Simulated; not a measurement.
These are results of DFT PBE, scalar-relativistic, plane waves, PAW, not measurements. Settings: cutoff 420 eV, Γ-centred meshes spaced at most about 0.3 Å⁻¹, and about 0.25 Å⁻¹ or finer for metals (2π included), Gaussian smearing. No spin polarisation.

All energies are static (0 K, no zero-point motion).

Compare these two cells of Ga2TeO2, each relaxed at this level.

A.

Space group I4/mmm (No. 139). a = 4.025 Å, b = 4.025 Å, c = 10.842 Å, α = 90.00°, β = 90.00°, γ = 90.00°
```json
{"atom": "Ga", "site": "4d", "symmetry": "-4m2", "x": "0.5000", "y": "0.0000", "z": "0.2500"}
{"atom": "Te", "site": "2a", "symmetry": "4/mmm", "x": "0.0000", "y": "0.0000", "z": "0.0000"}
{"atom": "O", "site": "4e", "symmetry": "4mm", "x": "0.0000", "y": "0.0000", "z": "0.2896"}
```

B.

Space group P6_3/mmc (No. 194). a = 3.226 Å, b = 3.226 Å, c = 20.065 Å, α = 90.00°, β = 90.00°, γ = 120.00°
```
atom  site  symmetry       x       y       z
  Ga    4e       3m.  0.0000  0.0000  0.6236
  Te    2d      -6m2  0.6667  0.3333  0.2500
   O    4f       3m.  0.6667  0.3333  0.5919
```

Question: Which form is favoured at zero pressure, and by what margin per atom?

Answer: B is lower, by 0.34 eV/atom. A has space group I4/mmm (No. 139), 17.6 Å³/atom and no gap on its mesh; B has space group P6_3/mmc (No. 194), 18.1 Å³/atom and no gap. Counting O or Te atoms around Ga (for each partner element, those within 1.25 times its shortest distance or 1.15 times the sum of covalent radii, where it is the nearest in units of that sum or under 1.3; a plus sign parts groups by distance over the sum of covalent radii), A has Ga 4+4 and B has Ga 3+3. In A, around Ga lie 4 O at 2.06 Å, 4 Ga at 2.85 Å and 4 Te at 3.38 Å; Te is surrounded by 2 O at 3.14 Å and 8 Ga at 3.38 Å; O is surrounded by 4 Ga at 2.06 Å, 4 O at 2.97 Å and 1 Te at 3.14 Å. In B, around Ga lie 3 O at 1.97 Å and 3 Te at 3.15 Å; Te has 6 Ga at 3.15 Å and 6 Te at 3.23 Å; O is surrounded by 3 Ga at 1.97 Å. Both come from invented guesses.

Weakly bound directions are ill-defined at this level, which has no dispersion term (I4/mmm, P6_3/mmc), and this can change margins and order among such cells. These runs have no spin–orbit coupling, which can matter for Te. Cells relaxed within their symmetry can be saddle points.
